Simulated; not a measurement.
# Si started on a H site in rocksalt LiH, 64 atoms, charge +3

A calculation with the program (PAW, plane waves); the settings stand in the input.

The input as it was run:

```yaml
crystal:
  lattice:
    - [7.959938, 0.000000, 0.000000]
    - [0.000000, 7.959938, 0.000000]
    - [0.000000, 0.000000, 7.959938]
  atoms:
    - { symbol: H, position: [0.245683, 0.013070, 0.964222] }
    - { symbol: H, position: [0.269084, 0.006850, 0.484439] }
    - { symbol: H, position: [0.252582, 0.494627, 0.977681] }
    - { symbol: H, position: [0.761220, 0.986586, 0.988224] }
    - { symbol: H, position: [0.729495, 0.979904, 0.481739] }
    - { symbol: H, position: [0.740273, 0.505259, 0.992926] }
    - { symbol: H, position: [0.756271, 0.507673, 0.515511] }
    - { symbol: H, position: [0.006411, 0.222550, 0.002496] }
    - { symbol: H, position: [0.008677, 0.251942, 0.510580] }
    - { symbol: H, position: [0.019250, 0.739191, 0.991794] }
    - { symbol: H, position: [0.995150, 0.751229, 0.494987] }
    - { symbol: H, position: [0.496896, 0.239474, 0.987830] }
    - { symbol: H, position: [0.483865, 0.243057, 0.480423] }
    - { symbol: H, position: [0.473530, 0.749068, 0.999807] }
    - { symbol: H, position: [0.511880, 0.749334, 0.500378] }
    - { symbol: H, position: [0.989313, 0.998412, 0.246481] }
    - { symbol: H, position: [0.999358, 0.996847, 0.744503] }
    - { symbol: H, position: [0.016743, 0.488574, 0.255152] }
    - { symbol: H, position: [0.000406, 0.498310, 0.723814] }
    - { symbol: H, position: [0.494194, 0.020351, 0.236491] }
    - { symbol: H, position: [0.475510, 0.011331, 0.738765] }
    - { symbol: H, position: [0.516626, 0.502886, 0.246556] }
    - { symbol: H, position: [0.479169, 0.498904, 0.757255] }
    - { symbol: H, position: [0.236555, 0.267162, 0.259741] }
    - { symbol: H, position: [0.269124, 0.248024, 0.754823] }
    - { symbol: H, position: [0.254800, 0.749383, 0.250376] }
    - { symbol: H, position: [0.258036, 0.754949, 0.759451] }
    - { symbol: H, position: [0.745210, 0.250973, 0.253251] }
    - { symbol: H, position: [0.742428, 0.256380, 0.752854] }
    - { symbol: H, position: [0.748175, 0.757941, 0.256488] }
    - { symbol: H, position: [0.747461, 0.760216, 0.764024] }
    - { symbol: Si, position: [0.246255, 0.498396, 0.492615] }
    - { symbol: Li, position: [0.011166, 0.993102, 0.011434] }
    - { symbol: Li, position: [0.998291, 0.994037, 0.504546] }
    - { symbol: Li, position: [0.009932, 0.500577, 0.989171] }
    - { symbol: Li, position: [0.999963, 0.510167, 0.498116] }
    - { symbol: Li, position: [0.502373, 0.000975, 0.010439] }
    - { symbol: Li, position: [0.506311, 0.001478, 0.487189] }
    - { symbol: Li, position: [0.516904, 0.492184, 0.986461] }
    - { symbol: Li, position: [0.492483, 0.484630, 0.501966] }
    - { symbol: Li, position: [0.250848, 0.234340, 0.031472] }
    - { symbol: Li, position: [0.282943, 0.255105, 0.485365] }
    - { symbol: Li, position: [0.259551, 0.753096, 0.009546] }
    - { symbol: Li, position: [0.263216, 0.731482, 0.508068] }
    - { symbol: Li, position: [0.759374, 0.231193, 0.020971] }
    - { symbol: Li, position: [0.750091, 0.272401, 0.504920] }
    - { symbol: Li, position: [0.755062, 0.740003, 0.995799] }
    - { symbol: Li, position: [0.721591, 0.737264, 0.491298] }
    - { symbol: Li, position: [0.252478, 0.013308, 0.247100] }
    - { symbol: Li, position: [0.209815, 0.008190, 0.742191] }
    - { symbol: Li, position: [0.247968, 0.499394, 0.223675] }
    - { symbol: Li, position: [0.255567, 0.500334, 0.749998] }
    - { symbol: Li, position: [0.738609, 0.990015, 0.236620] }
    - { symbol: Li, position: [0.766690, 0.996800, 0.755724] }
    - { symbol: Li, position: [0.750048, 0.523049, 0.260537] }
    - { symbol: Li, position: [0.772439, 0.491282, 0.752865] }
    - { symbol: Li, position: [0.989582, 0.261021, 0.257188] }
    - { symbol: Li, position: [0.998287, 0.256483, 0.752278] }
    - { symbol: Li, position: [0.012680, 0.748294, 0.243293] }
    - { symbol: Li, position: [0.004622, 0.751598, 0.755649] }
    - { symbol: Li, position: [0.473977, 0.220878, 0.241117] }
    - { symbol: Li, position: [0.501733, 0.263064, 0.734849] }
    - { symbol: Li, position: [0.490683, 0.732588, 0.249138] }
    - { symbol: Li, position: [0.485580, 0.763457, 0.749448] }
  symmetry: { detect: false }
kpoints:
  mp_grid: { grid: [1, 1, 1], shift: [0.25, 0.25, 0.25] }
hamiltonian:
  xc: pbesol
total_charge: 3
scf:
  occupations: { method: methfessel_paxton, width: 0.01 }
  max_iter: 14
  mixing: { algorithm: linear }
output:
  forces: true
  eigenvalues: true
  stress: true
```

Command:

```sh
dft run in.yaml --threads 8 --pin off --max-ram 118750MiB --runs-dir r --events-out ev --progress --plain --backend cuda --devices 0,
```

The output:

```
Error: YAML parse error: error: line 80 column 24: unknown variant `linear`, expected one of auto, anderson, broyden, msr1
  --> <input>:80:24
   |
78 |   occupations: { method: methfessel_paxton, width: 0.01 }
79 |   max_iter: 14
80 |   mixing: { algorithm: linear }
   |                        ^ unknown variant `linear`, expected one of auto, anderson, broyden, msr1
81 | output:
82 |   forces: true
   |
```

The input was rejected before any iteration.
